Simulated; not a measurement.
Phonon spectrum of YPb3

The calculation used DFT PBE, scalar-relativistic, plane waves, PAW. Plane waves to 420 eV; Γ-centred k mesh 8×8×8; Gaussian smearing of 0.10 eV. No spin polarisation. Phonons by linear response, acoustic sum rule imposed.

The cell, relaxed at this level:
```yaml
crystal:
  lattice:
    - [4.89852, 0.00000, 0.00000]
    - [0.00000, 4.89852, 0.00000]
    - [0.00000, 0.00000, 4.89867]
  atoms:
    - { symbol: Y, position: [0.00000, 0.00000, 0.00000] }
    - { symbol: Pb, position: [0.00000, 0.50000, 0.50000] }
    - { symbol: Pb, position: [0.50000, 0.00000, 0.50000] }
    - { symbol: Pb, position: [0.50000, 0.50000, 0.00000] }
```

The cell has the Cu3Au (L1_2) type, in a space group that the part of the Crystallography Open Database at hand lists for this formula; it was reached from a generator's guess. In a metal, frequencies and elastic constants depend on the k mesh and the smearing, soft modes and shear constants most. Some empty bands missed the eigensolver's threshold. Spin–orbit coupling is left out, which matters for heavy elements.

Force constants from linear response on a 2×2×2 q mesh.

Question: Is the structure dynamically stable on this mesh?

Answer: Yes, on this mesh: no mode is imaginary.

Question: Give the frequencies (cm⁻¹; i marks imaginary ones) at the irreducible q points, in fractions of the reciprocal vectors.

Answer:
| q | star | frequencies |
| --- | --- | --- |
| 0.000 0.000 0.000 | 1 | 0 0 0 64 64 64 69 69 69 115 115 115 |
| 0.000 0.000 -0.500 | 1 | 41 41 43 43 54 64 71 75 76 76 93 93 |
| 0.000 -0.500 0.000 | 2 | 41 41 43 43 54 64 71 75 76 76 93 93 |
| 0.000 -0.500 -0.500 | 2 | 31 31 44 45 54 65 65 67 82 82 100 100 |
| -0.500 -0.500 0.000 | 1 | 31 31 44 45 54 65 65 67 82 82 100 100 |
| -0.500 -0.500 -0.500 | 1 | 45 45 46 46 46 46 46 46 79 115 115 115 |

Cost: the PBE phonon run behind this took 15 min of wall time on 3 threads of Arm Neoverse V1, with a peak memory of 1.7 GiB. The command was `dft run input.yaml --threads 3 --pin off --max-ram 7680MiB --backend cpu --events-out ev --progress --plain --runs-dir out`. The host was shared with other jobs. The program was a development build.
